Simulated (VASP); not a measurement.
Runs of VASP 6.6.1 on CsBr. The structure is cubic, space group Fm-3m (No. 225). The conventional cell has a = 7.390 Å, b = 7.390 Å, c = 7.390 Å, α = 90.00°, β = 90.00°, γ = 90.00°. Cs (site symmetry m-3m) has 6 Br at 3.70 Å as nearest neighbours. Br (site symmetry m-3m) has 6 Cs at 3.70 Å as nearest neighbours. The cell was built by a generator and needn't be a form met in nature.

```csv
task,level,cell,cutoff (eV),gap on the mesh (eV),pressure (GPa),relaxed volume (Å³/atom)
single point,PBE,"Fm-3m, 50.46 Å³/atom",520,4.26,0.0,-
relaxation of cell and atoms,r2SCAN,relaxed,600,4.89,0.0,(a)
relaxation of cell and atoms,PBE,relaxed,600,4.26,0.0,50.53
single point,r2SCAN,"Fm-3m, 48.91 Å³/atom",520,4.89,0.0,-
```

Alike in all rows: potentials or basis VASP PAW PBE potentials, release 64 (Cs_sv, Br); no spin polarisation; k mesh 6 × 6 × 6; smearing fermi-dirac 0.02 eV.

Question: Fill in the values left out.

Answer: (a) 49.01.

Caveats: spin-orbit coupling is left out, which moves the levels of the heavy elements; the PAW data sets were made with another functional, which shifts forces and pressure a little (some runs).

A k mesh can miss the band edges, and the runs leave out spin-orbit coupling on Br, Cs.

Wall-clock times with 2 atoms in the input: PBE single point, 17 s; PBE cell relaxation, 33 s; r2SCAN single point, 50 s; r2SCAN cell relaxation, 3 min. They ran on one MPI rank of Intel Xeon 6975P-C (Granite Rapids). Launch command: `mpirun -np 1 vasp_std > vasp.out`. Each time covers all that its run computed. The hosts were shared with other jobs, which can slow a run.
